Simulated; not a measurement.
CdI2 in the CdCl2-type structure at its r2SCAN+rVV10 geometry, run in a PAW code at 2 levels of theory. No magnetic order. The prototype was imposed, so other structures may be more stable.

The LDA input:
```yaml
crystal:
  lattice:
    - [2.1252724242, 1.2270266062, 6.8929662561]
    - [-2.1252724242, 1.2270266062, 6.8929662561]
    - [0.0, -2.4540532124, 6.892966256]
  atoms:
    - { symbol: Cd, position: [0.0, 0.0, 0.0] }
    - { symbol: I, position: [0.2503362988, 0.2503362988, 0.2503362988] }
    - { symbol: I, position: [0.7496637012, 0.7496637012, 0.7496637012] }
kpoints:
  mp_grid: { grid: [8, 8, 8] }
  band_path:
    path:
      - [0.0, 0.0, 0.0]
      - [0.5, 0.5, 0.5]
      - [0.8122079599, 0.1877920401, 0.5]
      - [0.5, -0.1877920401, 0.1877920401]
      - [0.5, 0.0, 0.0]
      - [0.3438960201, -0.3438960201, 0.0]
      - [0.6561039799, 0.0, 0.3438960201]
      - [0.5, 0.0, 0.5]
      - [-0.005208, 0.15625, -0.161458]
      - [0.0, 0.5, 0.5]
    npoints: 1
hamiltonian:
  xc: lda
scf:
  occupations: { method: fixed }
  n_extra_bands: 4
output:
  forces: true
  stress: true
  eigenvalues: true
```

Main results, then, where recorded, the levels near the gap in eV from the Fermi energy (columns number the bands from 0), one row a point of the path (Γ, T, H₂, H₀, L, S₀, S₂, F, (-0.005, 0.156, -0.161), F):
```
Crystal: 3 atoms, lattice volume = 107.851 Å³
Symmetry: 12 space group operations
Space group: R-3m (ITA 166)
```
```
Basis set: ecut = 420 eV, 2123 PW (Γ), FFT grids on a1−a3, a2−a3, a3
Bands: 31, of which v1, the nominal top of the filled ones, is band 27 counted from 1 (26 counted from 0)
k-points: 65 of 512
Free energy (F): -22831.172306 eV
Fermi energy:    5.853375 eV
--- Forces (eV/Å), atoms counted from 1 ---
  atom   1  Cd      0.00000      0.00000      0.00000
  atom   2  I       0.00000      0.00000      0.27832
  atom   3  I       0.00000      0.00000    -0.27832
--- Stress (GPa, compression-positive) ---
       -2.063857       0.000000       0.000000
        0.000000      -2.063857       0.000000
        0.000000       0.000000      -1.994110
  P = ⅓ Tr σ = -2.0406 GPa (-20.406 kbar)
```
```tsv
band_23	band_24	band_25	band_26	band_27	band_28	band_29
-0.308	-0.172	-0.155	-0.155	2.173	4.218	6.025
-0.451	-0.451	-0.015	-0.015	3.406	4.328	6.200
-2.301	-1.983	-0.718	-0.603	2.858	5.264	6.345
-2.301	-1.983	-0.718	-0.603	2.858	5.264	6.345
-1.769	-1.331	-1.024	-0.455	2.608	4.950	6.587
-2.506	-1.976	-0.744	-0.610	2.894	5.480	6.177
-2.506	-1.976	-0.744	-0.610	2.894	5.480	6.177
-1.533	-1.417	-0.138	-0.101	1.881	4.492	5.744
-1.906	-0.914	-0.812	0.012	3.298	5.414	5.858
-1.533	-1.417	-0.138	-0.101	1.881	4.492	5.744
```

With LDA the valence top lies at k = (-0.005, 0.156, -0.161) and the conduction bottom at F, 1.87 eV higher; the smallest vertical gap, at F, is 1.98 eV.

Task: In the first input these blocks are replaced (the band path and keys that only write files left aside):
```yaml
hamiltonian:
  xc: pbe
scf:
  occupations: { method: fixed }
  n_extra_bands: 8
magnetization:
  noncollinear: true
  spin_orbit: true
```
What comes out?

Result:
```
Basis set: ecut = 420 eV, 2123 PW (Γ), FFT grids on a1−a3, a2−a3, a3
Bands: 62, of which v1, the nominal top of the filled ones, is band 54 counted from 1 (53 counted from 0)
k-points: 65 of 512
Free energy (F): -23290.774608 eV
Fermi energy:    6.466487 eV
--- Forces (eV/Å), atoms counted from 1 ---
  atom   1  Cd      0.00000      0.00000      0.00000
  atom   2  I       0.00000      0.00000    -0.08401
  atom   3  I       0.00000      0.00000      0.08401
--- Stress (GPa, compression-positive) ---
        1.703502       0.000000       0.000000
        0.000000       1.703502       0.000000
        0.000000       0.000000       1.666663
  P = ⅓ Tr σ = 1.6912 GPa (16.912 kbar)
```
```tsv
band_46	band_47	band_48	band_49	band_50	band_51	band_52	band_53	band_54	band_55	band_56	band_57	band_58	band_59
-0.857	-0.857	-0.266	-0.266	-0.171	-0.171	-0.143	-0.143	2.143	2.143	4.083	4.083	5.711	5.711
-0.947	-0.947	-0.726	-0.726	-0.415	-0.415	0.000	0.000	3.305	3.305	4.218	4.218	5.866	5.866
-2.602	-2.602	-2.285	-2.285	-1.022	-1.022	-0.839	-0.839	2.699	2.699	5.117	5.117	6.156	6.156
-2.602	-2.602	-2.285	-2.285	-1.022	-1.022	-0.839	-0.839	2.699	2.699	5.117	5.117	6.156	6.156
-2.148	-2.148	-1.497	-1.497	-1.476	-1.476	-0.652	-0.652	2.464	2.464	4.809	4.809	6.392	6.392
-2.713	-2.713	-2.282	-2.282	-1.040	-1.040	-0.853	-0.853	2.733	2.733	5.321	5.321	6.006	6.006
-2.713	-2.713	-2.282	-2.282	-1.040	-1.040	-0.853	-0.853	2.733	2.733	5.321	5.321	6.006	6.006
-2.052	-2.052	-1.475	-1.475	-0.836	-0.836	-0.106	-0.106	1.777	1.777	4.363	4.363	5.541	5.541
-2.173	-2.173	-1.346	-1.346	-1.013	-1.013	-0.205	-0.205	3.141	3.141	5.296	5.296	5.699	5.699
-2.052	-2.052	-1.475	-1.475	-0.836	-0.836	-0.106	-0.106	1.777	1.777	4.363	4.363	5.541	5.541
```
The PBE+SOC gap is indirect, 1.78 eV (T to F), below the direct gap of 1.88 eV at F. The mean pressure at these positions is +1.69 GPa, compression counted positive.

Totals of different functionals, or with and without spin-orbit coupling, can't be compared.

Only the levels marked +SOC include spin-orbit coupling.

Time and hardware: 5 timed runs behind this (inputs of 3 atoms) took 7.2 to 73 s of wall time each (median 17 s), on 2 threads of Intel Xeon at 2.7 GHz. For example: LDA single point, 7.2 s; PBE band structure, 11 s; r2SCAN+rVV10 relaxation, 73 s. Launch command: `dft run input.yaml --threads 2 --pin off --max-ram 2211MiB --backend cpu --events-out ev --progress --plain --runs-dir out`. Each time covers all that its run computed. The hosts were shared, and the program was a development build.
